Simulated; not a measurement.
A generator proposed this cell of Zn2Cd3Te5.

```
Zn Cd Te
1.0
     2.13213    1.23099   17.40879
    -2.13213    1.23099   17.40879
     0.00000   -2.46197   17.40879
Zn Cd Te
2 3 5
Direct
  0.40000 0.40000 0.40000
  0.60000 0.60000 0.60000
  0.00000 0.00000 0.00000
  0.20000 0.20000 0.20000
  0.80000 0.80000 0.80000
  0.70000 0.70000 0.70000
  0.30000 0.30000 0.30000
  0.90000 0.90000 0.90000
  0.50000 0.50000 0.50000
  0.10000 0.10000 0.10000
```

Method: DFT PBE, scalar-relativistic, plane waves, PAW. Settings: cutoff 420 eV, Γ-centred mesh 6×6×6 on the computed 10-atom cell, Gaussian smearing of 0.10 eV; no spin polarisation.

Energies over the elements count from the elements' standard structures at the same level, with no fitted energy shifts.

Question: How far from equilibrium is it?

Answer: The pressure is -0.6 GPa (the mean over three directions, positive in compression), the largest force is 0.62 eV/Å, and the energy is −0.21 eV/atom against the elements. The shortest distance is 3.02 Å.

Question: Is it a good guess?

Answer: A good one: relaxing gains under 0.1 eV/atom (the start's value is from the coarse mesh, so the gain is rough) in 8 ionic steps and ends at −0.23 eV/atom on the finer mesh. The symmetry stays R-3m (No. 166). The volume per atom shrinks by 2.2 %, from 27.4 to 26.8 Å³. The shortest distance goes from 3.02 Å (Cd–Te and Zn–Te) to 2.91 Å (Zn–Te). Conventional cell: a = 4.220 Å, c = 52.121 Å. Around Zn lie 6 Te at 2.91–2.92 Å; Cd on a site of symmetry -3m is surrounded by 6 Te at 3.05 Å; Te on a site of symmetry 3m is surrounded by 3 Zn at 2.91 Å and 3 Cd at 3.05 Å; 3 more sites not described.

The last run used a 12×12×12 mesh for its 10-atom cell and Gaussian smearing of 0.10 eV. Spin–orbit coupling, which can matter for Te, is left out. The reference form of Te is held partly by dispersion forces, which this level lacks. The relaxation can't lower the symmetry of the start, and the grade says only how near the guess is to its own end. A structure relaxed within its symmetry needn't be a true minimum.

Wall times with 10 atoms in the input, where recorded: PBE single point, 14 s; PBE cell relaxation (2 runs), 69 s to 5.8 min each. They ran on 4 threads of Arm Neoverse V1. Launch command: `dft run input.yaml --threads 4 --pin off --max-ram 8192MiB --backend cpu --events-out ev --progress --plain --runs-dir out`. Each time covers all that its run computed. The hosts were shared, so the times are rough. The program was a development build.
